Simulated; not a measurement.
Structure: an ordered 6-atom cell of Ga2BSb3 on the zincblende lattice (Imm2), at its r2SCAN minimum. The symmetry is Imm2 (No. 44, orthorhombic); conventional cell a = 4.101 Å, b = 12.362 Å, c = 5.886 Å, 24.87 Å³ an atom. B is surrounded by 4 Sb at 2.29–2.40 Å; Sb is surrounded by 2 B at 2.40 Å and 2 Ga at 2.65 Å; Ga is surrounded by 4 Sb at 2.61–2.65 Å; Sb is surrounded by 1 B at 2.29 Å and 3 Ga at 2.61–2.65 Å.

3 runs of a plane-wave code on this cell differ in the functional (and in the settings that go with it). Levels are in eV from each run's valence top; v1 is the last filled band, c1 the first empty one.

Run A, mean stress -0.2 GPa (compression positive):

| point | v5 | v3 | v1 | c1 | c2 | c3 |
| --- | --- | --- | --- | --- | --- | --- |
| Γ | -3.34 | -0.38 | 0.00 | 0.86 | 1.71 | 2.53 |
| X | -3.53 | -2.47 | -0.45 | 0.92 | 1.15 | 2.58 |
| F₀ | -3.78 | -3.18 | -1.97 | 1.03 | 1.51 | 2.10 |
| Λ₀ | -2.84 | -1.47 | -0.98 | 0.66 | 1.49 | 1.64 |

Run B, mean stress +1.8 GPa (compression positive):

| point | v5 | v3 | v1 | c1 | c2 | c3 |
| --- | --- | --- | --- | --- | --- | --- |
| Γ | -3.10 | -0.38 | 0.00 | 0.17 | 0.99 | 1.93 |
| X | -3.28 | -2.35 | -0.41 | 0.36 | 0.61 | 1.92 |
| F₀ | -3.50 | -2.96 | -1.85 | 0.51 | 0.99 | 1.52 |
| Λ₀ | -2.64 | -1.36 | -0.89 | 0.11 | 0.79 | 1.07 |

Run C, mean stress 0.0 GPa (compression positive):

| point | v5 | v3 | v1 | c1 | c2 | c3 |
| --- | --- | --- | --- | --- | --- | --- |
| Γ | -3.23 | -0.38 | 0.00 | 0.42 | 1.30 | 2.18 |
| X | -3.42 | -2.43 | -0.45 | 0.53 | 0.82 | 2.17 |
| F₀ | -3.65 | -3.10 | -1.95 | 0.69 | 1.19 | 1.77 |
| Λ₀ | -2.76 | -1.43 | -0.96 | 0.27 | 1.10 | 1.30 |

**Question.** Match the runs to PBE, r2SCAN, HSE06.

**Answer.** A is HSE06, B is PBE, C is r2SCAN. In order of the gap: PBE 0.04, r2SCAN 0.20, HSE06 0.60 eV.

No spin polarisation. The prototype was imposed, so other structures may be more stable.

Spin-orbit coupling is left out, which matters wherever the heavy atoms make up the band edges.

The stress of a hybrid is loosely converged in these runs.

Gaps or overlaps of about a tenth of an eV are at the limit of these meshes: between the points read a gap can be smaller or closed.

Wall-clock times with 6 atoms in the input: PBE band structure, 28 s; r2SCAN single point, 35 s; PBE relaxation, 1.9 min; r2SCAN relaxation, 3 min; HSE06 single point, 3.5 min. They ran on 4 threads of Arm Neoverse V1. Launch command: `dft run input.yaml --threads 4 --pin off --max-ram 6451MiB --backend cpu --events-out ev --progress --plain --runs-dir out`. Each time covers all that its run computed. The hosts were shared, and the program was a development build.
